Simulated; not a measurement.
Level of theory: DFT PBE, scalar-relativistic, plane waves, PAW. All cells share a 420 eV cutoff and Γ-centred k meshes spaced at most about 0.3 Å⁻¹ (about 0.25 or finer for metals, 2π included). No spin polarisation.

Each guess is relaxed in cell and atoms at zero pressure, on a coarse mesh first where it starts far from rest and then on a converged one. The steps can't lower the symmetry of the start, but it can rise. Energies are static (0 K, no zero-point motion).

Two unrelaxed guesses for Ga2GeO3:

A.

```cif
data_structure
_symmetry_space_group_name_H-M 'P6/mmm'
_symmetry_Int_Tables_number 191
_cell_length_a 5.0370
_cell_length_b 5.0370
_cell_length_c 4.1505
_cell_angle_alpha 90.000
_cell_angle_beta 90.000
_cell_angle_gamma 120.000
_cell_volume 91.20
loop_
_atom_site_label
_atom_site_type_symbol
_atom_site_symmetry_multiplicity
_atom_site_Wyckoff_symbol
_atom_site_fract_x
_atom_site_fract_y
_atom_site_fract_z
_atom_site_occupancy
Ga1 Ga 2 c 0.33333 0.66667 0.00000 1
Ge1 Ge 1 a 0.00000 0.00000 0.00000 1
O1 O 3 g 0.50000 0.00000 0.50000 1
```

B.

```cif
data_structure
_symmetry_space_group_name_H-M 'R-3m:H'
_symmetry_Int_Tables_number 166
_cell_length_a 4.8134
_cell_length_b 4.8134
_cell_length_c 11.7325
_cell_angle_alpha 90.000
_cell_angle_beta 90.000
_cell_angle_gamma 120.000
_cell_volume 235.41
loop_
_atom_site_label
_atom_site_type_symbol
_atom_site_symmetry_multiplicity
_atom_site_Wyckoff_symbol
_atom_site_fract_x
_atom_site_fract_y
_atom_site_fract_z
_atom_site_occupancy
Ga1 Ga 6 c 0.33333 0.66667 0.28375 1
Ge1 Ge 3 a 0.00000 0.00000 0.00000 1
O1 O 9 d 0.33333 0.16667 0.16667 1
```

Question: Where do they end, and which end is lower?

Answer: B ends lower, by 22 meV/atom. A: P6/mmm at 15.2 Å³/atom → P6/mmm at 12.2 Å³/atom; B: R-3m at 13.1 Å³/atom → R-3m at 13.1 Å³/atom. Counting O atoms around Ga and Ge (those within 1.25 times the shortest such distance or 1.15 times the sum of covalent radii; the shortest distance is added where it is long for a bond), the end of A has Ga 6, Ge 12 from 3.1 Å and the end of B has Ga 3, Ge 6. End of A. Conventional cell: a = 5.571 Å, c = 2.720 Å. Around Ga lie 6 O at 2.11 Å; around Ge lie 2 Ge at 2.72 Å and 12 O at 3.10 Å; around O lie 4 Ga at 2.11 Å, 6 O at 2.72–2.79 Å and 4 Ge at 3.10 Å. End of B. Conventional cell: a = 5.816 Å, c = 8.025 Å. Ga is surrounded by 3 O at 2.16 Å; around Ge lie 6 O at 2.15 Å; O is surrounded by 2 Ge at 2.15 Å and 2 Ga at 2.16 Å.

Ends held by symmetry can be saddle points. Neither end is the lowest form computed: that has space group P6/mmm (No. 191) and lies 97 meV/atom below the better end. The k mesh leaves some 4 meV/atom of noise in the energy of each metallic cell. Some candidate types were left out of the draw beforehand, so a known form may be missing.
